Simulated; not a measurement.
**YCo2Ge2: reading a single point**

```
Y Ge Co
1.0
     0.00000    4.01030    0.00000
     4.01030    0.00000    0.00000
     2.00515    2.00515   -5.07897
Y Ge Co
1 2 2
Cartesian
  0.0000 0.0000 0.0000
  2.0051 2.0051 -1.2921
  4.0103 4.0103 -3.7869
  2.0051 4.0103 -2.5395
  4.0103 2.0051 -2.5395
```

Single point with PBE, no spin polarisation. Cutoff 420 eV, PAW datasets, 9×9×9 Γ-centred k mesh, gaussian filling (width 0.2771 eV).

**Question.** Where is the largest force?

**Answer.** The largest is on Ge2 (and as large on other atoms): 0.34 eV/Å, components (0.00, 0.00, -0.34). It makes 58° with the line to a nearest neighbour, Co4 at 2.36 Å.

**Question.** Describe some of the short contacts.

**Answer.** Ge–Co at 2.36 Å: least valence density 0.46 e/Å³ and ELF 0.38 there. Ge–Ge at 2.58 Å: least valence density 0.37 e/Å³ and ELF 0.60 there. Y–Ge at 3.12 Å: least valence density 0.15 e/Å³ and ELF 0.14 there. These are pseudo-fields; inside the PAW spheres they differ from the all-electron ones.

**Question.** Which element gives electrons and which takes them?

**Answer.** Bader charges in e: Y +1.65, Co -0.29, Ge -0.54. In the mean Y gives up most and Ge takes most.

**Question.** Is there a gap?

**Answer.** It is a metal, with about 3.3 states/eV a cell as the mean within 0.25 eV of the Fermi level, mostly Co d (61 %), Y d (19 %) and Ge p (14 %).

Origin: a known structure type with other elements, at an estimated volume, so it need not be a known compound. Caveats: no spin polarisation, so a magnetic state may lie lower; wide smearing.

The run behind this (5 atoms in its input) took 60 s on one thread (processor not recorded). The program was a development build.
